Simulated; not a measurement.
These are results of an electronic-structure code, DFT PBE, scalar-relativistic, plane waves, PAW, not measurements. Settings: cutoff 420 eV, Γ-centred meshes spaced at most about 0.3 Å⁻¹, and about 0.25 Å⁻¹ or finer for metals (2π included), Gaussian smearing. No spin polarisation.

All energies are static (0 K, no zero-point motion).

Compare these two cells of LuSi2Ge3, each relaxed at this level.

A.

```xyz
6
Lattice="3.4269 1.9785 3.0878 -3.4269 1.9785 3.0878 0.0000 -3.9570 3.0878" Properties=species:S:1:pos:R:3 pbc="T T T"
Lu    0.0000    0.0000    4.6316
Si    0.0000    0.0000    7.4727
Si    0.0000    0.0000    1.7906
Ge   -1.5066    1.9785    3.0878
Ge   -0.9602   -2.2940    3.0878
Ge    2.4667    0.3155    3.0878
```

B.

```xyz
6
Lattice="5.4451 0.0000 0.0000 -2.7225 4.7156 0.0000 0.0000 0.0000 4.6037" Properties=species:S:1:pos:R:3 pbc="T T T"
Lu    0.0000    0.0000    0.0000
Si    2.7225    1.5719    0.0000
Si    0.0000    3.1437    0.0000
Ge    2.7225    0.0000    2.3019
Ge    1.3613    2.3578    2.3019
Ge   -1.3613    2.3578    2.3019
```

Question: Which form is favoured at zero pressure, and by what margin per atom?

Answer: A is lower, by 103 meV/atom. A has space group R32 (No. 155), 20.9 Å³/atom and no gap on its mesh; B has space group P6/mmm (No. 191), 19.7 Å³/atom and no gap. The shortest distance is 2.63 Å (Si–Ge) in A and 2.72 Å (Ge–Ge) in B. The lower one is the more open, so pressure narrows the difference. Even the lower one lies +0.12 eV/atom against the reference forms of the elements (uncorrected), so neither is stable at this level. In A, Lu is surrounded by 2 Si at 2.84 Å and 6 Ge at 2.93 Å; Si has 3 Ge at 2.63 Å, 3 Ge at 2.80 Å and 1 Lu at 2.84 Å; around Ge lie 2 Si at 2.63 Å, 2 Si at 2.80 Å, 2 Lu at 2.93 Å and 4 Ge at 3.15–3.33 Å. In B, Lu has 6 Si at 3.14 Å and 12 Ge at 3.57 Å; Si is surrounded by 6 Ge at 2.79 Å, 3 Si at 3.14 Å and 3 Lu at 3.14 Å; around Ge lie 4 Ge at 2.72 Å, 4 Si at 2.79 Å and 4 Lu at 3.57 Å. Both come from invented guesses.

Cells relaxed within their symmetry can be saddle points.
